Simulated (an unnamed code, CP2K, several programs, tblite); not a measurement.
Energy against volume for AlGaP2, ordered on the zincblende lattice (R3m) with 4 atoms a cell, at fixed shape and fractional coordinates, computed by several methods (PBE and r2SCAN, where shown, with plane waves in the unnamed code); the cell shown is that of r2SCAN. With free coordinates or axes held, a curve is too stiff, and on another method's shape its minimum isn't the method's own volume. It is trigonal, R3m (No. 160); a = 3.865 Å, c = 18.934 Å in the conventional setting, 20.41 Å³ an atom. Around Al lie 4 P at 2.37 Å; around Ga lie 4 P at 2.37 Å; around P lie 3 Al at 2.37 Å and 1 Ga at 2.37 Å; around P lie 3 Ga at 2.37 Å and 1 Al at 2.37 Å. Spin-unpolarised throughout. Whether this structure exists isn't addressed. Energies count from each curve's lowest point; fits are third-order Birch-Murnaghan.

```yaml
crystal:
  lattice:
    - [1.93255, 1.11576, 6.31133]
    - [-1.93255, 1.11576, 6.31133]
    - [0.00000, -2.23151, 6.31133]
  atoms:
    - { symbol: Al, position: [0.00019, 0.00019, 0.00019] }
    - { symbol: Ga, position: [0.49989, 0.49989, 0.49989] }
    - { symbol: P, position: [0.37490, 0.37490, 0.37490] }
    - { symbol: P, position: [0.87502, 0.87502, 0.87502] }
```

PBE/SZV (CP2K), on the shape of the cell shown:
```tsv
V (Å³/atom)	E (meV/atom)
17.964	239.28
19.188	98.74
20.413	26.78
21.638	0.00
22.863	8.70
```
The points scatter about the fit by more than 0.3 meV an atom, so no fit is quoted.

PBE, on the shape of its own relaxed cell:

| V (Å³/atom) | E (meV/atom) |
| --- | --- |
| 19.631 | 21.04 |
| 20.258 | 5.00 |
| 20.884 | 0.00 |
| 21.511 | 4.39 |
| 22.138 | 16.78 |

V₀ = 20.89 Å³ an atom and B₀ = 80 GPa.

Problem. r2SCAN, on the shape of its own relaxed cell, gives
```tsv
V (Å³/atom)	E (meV/atom)
19.188	23.04
19.801	5.52
20.413	0.00
21.026	4.75
21.638	18.26
```
What equilibrium volume and bulk modulus follow?

Solution. V₀ = 20.42 Å³ an atom and B₀ = 89 GPa.

PBE/DZVP (CP2K), on the shape of the cell shown:
```
V (Å³/atom)  E (meV/atom)
     17.964        135.12
     19.188         37.56
     20.413          0.00
     21.638          0.69
     22.863         31.34
```
The points scatter about the fit by more than 0.3 meV an atom, so no fit is quoted.

GFN1-xTB (tblite), on the shape of the cell shown, as a cluster of 108 atoms at the zone centre:
```tsv
V (Å³/atom)	E (meV/atom)
17.964	245.79
19.188	107.24
20.413	34.09
21.638	4.31
22.863	0.00
```
This method gives a far smaller gap than DFT in a full basis, or none.
The fit gives a pressure derivative B′ of 8.4, outside the usual 2 to 7: a trait of the method or a rough curve, so no modulus is quoted.

Wall time of the runs, where recorded: PBE single point in the unnamed code (5 runs, 4 atoms), 2.2 to 2.4 s each on 2 threads; r2SCAN single point in the unnamed code (5 runs, 4 atoms), 5.6 to 6.5 s each on 2 threads. They ran on Arm Neoverse V2. Each time covers all that its run computed. The hosts were shared, so the times are rough. The unnamed code was a development build.
